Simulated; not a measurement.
Here is an unrelaxed guess for Ta₃TiN₄.

```yaml
crystal:
  lattice:
    - [4.72783, 0.00000, 0.00000]
    - [0.00000, 4.72783, 0.00000]
    - [0.00000, 0.00000, 4.72783]
  atoms:
    - { symbol: Ti, position: [0.00000, 0.00000, 0.00000] }
    - { symbol: Ta, position: [0.00000, 0.50000, 0.50000] }
    - { symbol: Ta, position: [0.50000, 0.50000, 0.00000] }
    - { symbol: Ta, position: [0.50000, 0.00000, 0.50000] }
    - { symbol: N, position: [0.50000, 0.00000, 0.00000] }
    - { symbol: N, position: [0.00000, 0.00000, 0.50000] }
    - { symbol: N, position: [0.50000, 0.50000, 0.50000] }
    - { symbol: N, position: [0.00000, 0.50000, 0.00000] }
```

All numbers below come from an electronic-structure code, DFT PBE, scalar-relativistic, plane waves, PAW. Cutoff 420 eV; k points 4×4×4 on the computed 8-atom cell (Γ-centred); Gaussian smearing, width 0.10 eV; collinear spin from starting moments 1.0 0.0 0.0 0.0 0.0 0.0 0.0 0.0 μB.

Energies over the elements count from the elements' standard structures at the same level (N₂ as a molecule), with no fitted energy shifts.

Question: How far from equilibrium is it?

Answer: The pressure is -43.7 GPa (it wants to contract), the largest force is 0.00 eV/Å (symmetry fixes the atoms), and the energy is −0.60 eV/atom against the elements. The shortest distance is 2.36 Å.

Question: How much does it gain on relaxing, and where does it end?

Answer: Relaxing gains about 0.48 eV/atom (the start's value is from the coarse mesh, so the gain is rough) in 10 ionic steps and ends at −1.08 eV/atom on the finer mesh. The symmetry stays Pm-3m (No. 221). The volume per atom shrinks by 20.5 %, from 13.2 to 10.5 Å³. The shortest distance goes from 2.36 Å (Ta–N and Ti–N) to 2.19 Å (Ta–N and Ti–N). Conventional cell: a = 4.380 Å. Around Ti lie 6 N at 2.19 Å and 12 Ta at 3.10 Å; around Ta lie 6 N at 2.19 Å, 4 Ti at 3.10 Å and 8 Ta at 3.10 Å; N on a site of symmetry 4/mmm is surrounded by 2 Ti at 2.19 Å and 4 Ta at 2.19 Å; 1 more site not described.

The last run used an 8×8×8 mesh for its 8-atom cell and Gaussian smearing of 0.10 eV. Spin–orbit coupling, which can matter for Ta, is left out. The relaxation can't lower the symmetry of the start. Symmetry constrained the relaxation, so the result can be a saddle point. Another cell of Ta3TiN4 relaxed alike but with spin, in P-6m2, lies 122 meV/atom lower, so this cell isn't the stable form at this level.

Wall time of the runs with 8 atoms in the input, where recorded: PBE single point, 19 s; PBE cell relaxation (3 runs), 62 s to 10 min each. They ran on one thread of AMD EPYC (Zen 3). Launch command: `dft run input.yaml --threads 1 --pin off --max-ram 2560MiB --backend cpu --events-out ev --progress --plain --runs-dir out`. This isn't a like-for-like benchmark. The hosts were shared, so the times are rough. The program was a development build.
